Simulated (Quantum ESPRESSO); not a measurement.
# CrN in Quantum ESPRESSO: the effect of functional

CrN:

```
Cr N
1.0
     0.00000    2.60648    2.60648
     2.60648    0.00000    2.60648
     2.60648    2.60648    0.00000
Cr N
2 2
Direct
  0.00000 0.00000 0.00000
  0.50000 0.50000 0.50000
  0.25000 0.25000 0.25000
  0.75000 0.75000 0.75000
```

The cell comes from a database or a generator and needn't be the stable form of this composition.

Alike in all runs:

- Program: Quantum ESPRESSO 7.5
- Task: single point
- Potentials or basis: PseudoDojo 0.4.1 SR LDA stringent
- Cutoff: 1633 eV
- Density cutoff: 6531 eV
- k mesh: 4 × 4 × 4
- Occupations: gaussian, width 0.05 eV
- Spin: collinear spin, antiferromagnetic start
- Starting moments: [3.0, 0.0, -3.0, -0.0] μB
- Hubbard terms: Cr d U = 3 eV

| functional | pressure (GPa) |
| --- | --- |
| LDA | ? |
| PBEsol | 0.4 |
| revPBE | 16.7 |
| RPBE | 18.4 |
| PW91 | 11.8 |

Task: What does the run with functional LDA give?

Result: Pressure -10.3 GPa.

Caveats: all runs use coarse meshes; the potentials were made for another functional, which shifts forces and pressure (some runs).

Runs at the PBE level aren't shown here.

Wall times with 4 atoms in the input: LDA+U single point, 27 s; RPBE+U single point, 29 s; PBEsol+U single point, 29 s; PW91+U single point, 30 s; revPBE+U single point, 30 s. They ran on 2 MPI ranks of Arm Neoverse V2. This isn't a like-for-like benchmark. The hosts were shared, so the times are rough.
